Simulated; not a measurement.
Input and output of a single-point calculation on a free-standing buckled honeycomb monolayer of As (r2SCAN). The cell was relaxed with r2SCAN and then strained (in-plane biaxial +4.0 %), with the atoms relaxed again with r2SCAN; k points keep the names of the unstrained zone.

```yaml
crystal:
  lattice:
    - [3.7178974185, 0.0, 0.0]
    - [-1.8589487092, 3.2197936131, 0.0]
    - [0.0, 0.0, 26.4156438]
  atoms:
    - { symbol: As, position: [0.3333333333, 0.6666666667, 0.3212653415] }
    - { symbol: As, position: [0.6666666667, 0.3333333333, 0.3718020711] }
  periodic: [true, true, false]
kpoints:
  mp_grid: { grid: [12, 12, 1] }
  band_path:
    path:
      - [0.0, 0.0, 0.0]
      - [0.5, 0.0, 0.0]
      - [0.3333333333, 0.3333333333, 0.0]
      - [-0.109375, 0.213542, 0.0]
    npoints: 1
hamiltonian:
  xc: r2scan
scf:
  occupations: { method: fixed }
  n_extra_bands: 4
output:
  forces: true
  stress: true
  eigenvalues: true
```

The output follows, shortened, with numbered blanks.
```
scf.n_extra_bands = 4 over 15 filled bands (N_el = 30.0): the run solves 19 bands
Pseudopotential: As, paw, valence charge 15, recommended cutoff 500 eV (meta_gga)
Functional definition: r2SCAN
Crystal: 2 atoms, lattice volume = 316.218 Å³
[1]
Symmetry: 12 space group operations
Space group: P-3m1 (ITA 164)
k-points: 19 of 144
SCF 1 converged in 6 iterations: F = -9729.057772 eV  dr2 = 4.20e-9
SCF converged after 6 iterations
Free energy (F): -9729.057772 eV
[2]
--- 2D stress c σ (N/m, compression-positive) ---
[3]
--- Band table (eV; the first three rows and the last of 19) ---
[4]
```

The rows of the band table are 0: (0, 0, 0) = Γ, 1: (0, 0.083, 0), 2: (0, 1/6, 0), 18: (1/3, 1/3, 0) = K.

Task: Give the withheld lines. They hold the stress, the Fermi energy and the band table, cutoff and plane waves at Γ.

Result:
```
[1]
Basis set: ecut = 500 eV, 8053 PW (Γ)
[2]
Fermi energy:    -5.807858 eV
[3]
       -2.386565       0.000000       0.000000
        0.000000      -2.386565       0.000000
        0.000000       0.000000       0.000000
  P = ½ c Tr σ = -2.3866 N/m
[4]
  k-point 0: bands = […, -41.4385, -19.4405, -12.8280, -6.1307, -6.1307, -5.8623, -4.0297, -2.3089, -2.3089, -0.1149]
  k-point 1: bands = […, -41.4386, -19.3511, -12.8416, -6.9257, -6.3170, -5.8386, -3.3896, -2.3891, -2.0970, -0.0089]
  k-point 2: bands = […, -41.4390, -19.0859, -12.9362, -8.0970, -6.7394, -5.8130, -3.4269, -1.7072, -1.6470, 0.2878]
  k-point 18: bands = […, -41.4425, -16.0153, -16.0153, -10.0713, -7.6036, -7.6036, -3.1370, -0.7588, -0.7588, 2.9530]
```
The trailing digits, and the zero of the energies, depend on the potentials and thresholds.

Run as `dft run input.yaml --threads 2 --pin off --max-ram 20275MiB --backend cpu --events-out ev --progress --plain --runs-dir out`. Wall time 7.3 s on 2 threads of AMD EPYC 7R13 Processor (Zen 3) (shared host), load about 3.3 per core; peak host memory 1.5 GiB.

No spin polarisation. The prototype was imposed, so other structures may be more stable.

The runs are scalar-relativistic, without spin-orbit coupling.
